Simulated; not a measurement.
**TlF: strain and displacement**

```
Tl F
1.0
     0.00000    3.07896    3.07896
     3.07896    0.00000    3.07896
     3.07896    3.07896    0.00000
Tl F
1 1
Direct
  0.00000 0.00000 0.00000
  0.25000 0.25000 0.25000
```

Atoms are numbered in the order listed.

The structure comes from a relaxation in the same program, started in the zincblende type, and has space group F-43m. Whether it is a known phase or the ground state wasn't checked.

No spin–orbit coupling, which matters for the heavy atoms here.

Method: DFT, PBE, all-electron PAW with datasets made for the crystal, scalar-relativistic.

Settings: a Γ-centred 13×13×13 k mesh, Fermi–Dirac smearing of 0.05 eV, cutoff 240 eV (chosen by the program for this cell), no spin polarisation.

The unchanged cell is at 0.02 GPa.

x, y and z are the Cartesian axes of the cell as listed; fractional coordinates follow a strain, and an engineering shear is twice the off-diagonal strain component.

Vzz stands for the principal value of largest size of the field-gradient tensor, whatever its axis.

Spin–orbit coupling is left out, which moves gradients at and beside heavy atoms by some per cent and at worst by a factor of two.

(1) With this change (z strained by -1 % at fixed volume), what becomes of the energy and stress and field gradients and gap?

(2) With this change (z strained by -1.5 % at fixed volume), what becomes of the energy and stress and field gradients and gap?

With atom 1 (Tl) moved by (0.0500, 0.0000, 0.0000) Å: energy change under 1 meV/atom; stress change (xx, yy, zz, yz, xz, xy) 0.01, 0.02, 0.02, 0.14, 0.00, 0.00 GPa, compression positive; change of the force on Tl1 (-0.058, 0.000, 0.000) eV/Å; Vzz in 10²¹ V/m²: Tl1 0 → -2.50 (η = 0.95), F2 0 → 0.23 (η = 0.89); gap on the k mesh 3.24 → 3.24 eV.

(3) What force constant does this one finite step give for Tl1 along its displacement (all its periodic images move with it)?

## Answers

(1) Energy change under 1 meV/atom; stress change (xx, yy, zz, yz, xz, xy) -0.01, -0.01, 0.02, 0.00, 0.00, 0.00 GPa, compression positive; Vzz in 10²¹ V/m²: Tl1 0 → 0.49 (η = 0.00), F2 0 → -0.07 (η = 0.00); gap on the k mesh 3.24 → 3.23 eV.

(2) Energy change under 1 meV/atom; stress change (xx, yy, zz, yz, xz, xy) -0.02, -0.02, 0.03, 0.00, 0.00, 0.00 GPa, compression positive; Vzz in 10²¹ V/m²: Tl1 0 → 0.73 (η = 0.00), F2 0 → -0.11 (η = 0.00); gap on the k mesh 3.24 → 3.23 eV.

(3) k = −ΔF·u/|u|² = 1.16 eV/Å², so the force pulls the atom back.

Timing: 4 timed runs behind this (inputs of 2 atoms) needed 24 to 64 s of wall time each, on one thread (processor not recorded). The program was a development build.
